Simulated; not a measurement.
Method: DFT PBE, scalar-relativistic, plane waves, PAW. All cells share a 420 eV cutoff and Γ-centred k meshes spaced at most about 0.3 Å⁻¹ (about 0.25 or finer for metals, 2π included). No spin polarisation.

All energies are static (0 K, no zero-point motion).

Two relaxed structures of BaTa₃O₂:

A.

```xyz
6
Lattice="4.6012 0.0000 0.0000 0.0000 4.6012 0.0000 0.0000 0.0000 5.1708" Properties=species:S:1:pos:R:3 pbc="T T T"
Ba    0.0000    0.0000    0.0000
Ta    2.3006    2.3006    0.0000
Ta    0.0000    2.3006    2.7118
Ta    2.3006    0.0000    2.4590
O     0.0000    2.3006    4.6636
O     2.3006    0.0000    0.5072
```

B.

```xyz
6
Lattice="6.8785 0.0000 0.0000 -3.4393 5.9570 0.0000 0.0000 0.0000 3.0002" Properties=species:S:1:pos:R:3 pbc="T T T"
Ba    0.0000    0.0000    1.5001
Ta    3.4393    0.0000    0.0000
Ta   -1.7196    2.9785    0.0000
Ta    1.7196    2.9785    0.0000
O     0.0000    3.9713    0.0000
O     3.4393    1.9857    0.0000
```

Problem. Which form is favoured at zero pressure, and by what margin per atom?

Solution. B is lower, by 241 meV/atom. A has space group P-4m2 (No. 115), 18.2 Å³/atom and no gap on its mesh; B has space group P6/mmm (No. 191), 20.5 Å³/atom and no gap. Counting O atoms around Ba and Ta (those within 1.25 times the shortest such distance or 1.15 times the sum of covalent radii, 1.27 where that leaves under three; the shortest distance is added where it exceeds 1.18 times the sum of covalent radii; a slash parts the counts of unlike sites), A has Ba 4, Ta 1/4 and B has Ba 12 from 4.2 Å, Ta 2. The lower one is the more open, so pressure narrows the difference. In A, Ba is surrounded by 4 O at 2.36 Å, 12 Ta at 3.25–3.56 Å and 4 Ba at 4.60 Å; around Ta on a site of symmetry -4m2 lie 4 O at 2.36 Å, 4 Ba at 3.25 Å and 8 Ta at 3.37–3.56 Å; around O lie 1 Ta at 1.95 Å, 2 Ba at 2.36 Å and 2 Ta at 2.36 Å; 1 more site not described. In B, Ba is surrounded by 2 Ba at 3.00 Å and 12 Ta at 3.75 Å; around Ta lie 2 O at 1.99 Å, 2 Ta at 3.00 Å, 4 Ta at 3.44 Å, 4 O at 3.60 Å and 4 Ba at 3.75 Å; around O lie 3 Ta at 1.99 Å. Both come from invented guesses. The lowest form computed isn't among them: it has space group Cmmm (No. 65), 18.3 Å³/atom and lies 110 meV/atom below the best shown.

Spin–orbit coupling, which can matter for Ta, is left out. In P-4m2, P6/mmm an odd number of electrons in the primitive cell allows no gap without spin; a larger cell or a magnetic state could open one. A magnetic state wasn't ruled out in cells without spin, among them P-4m2, P6/mmm. Cells relaxed within their symmetry can be saddle points. Some structure types and database cells were kept out of the candidates from the start, so a known form may be missing.
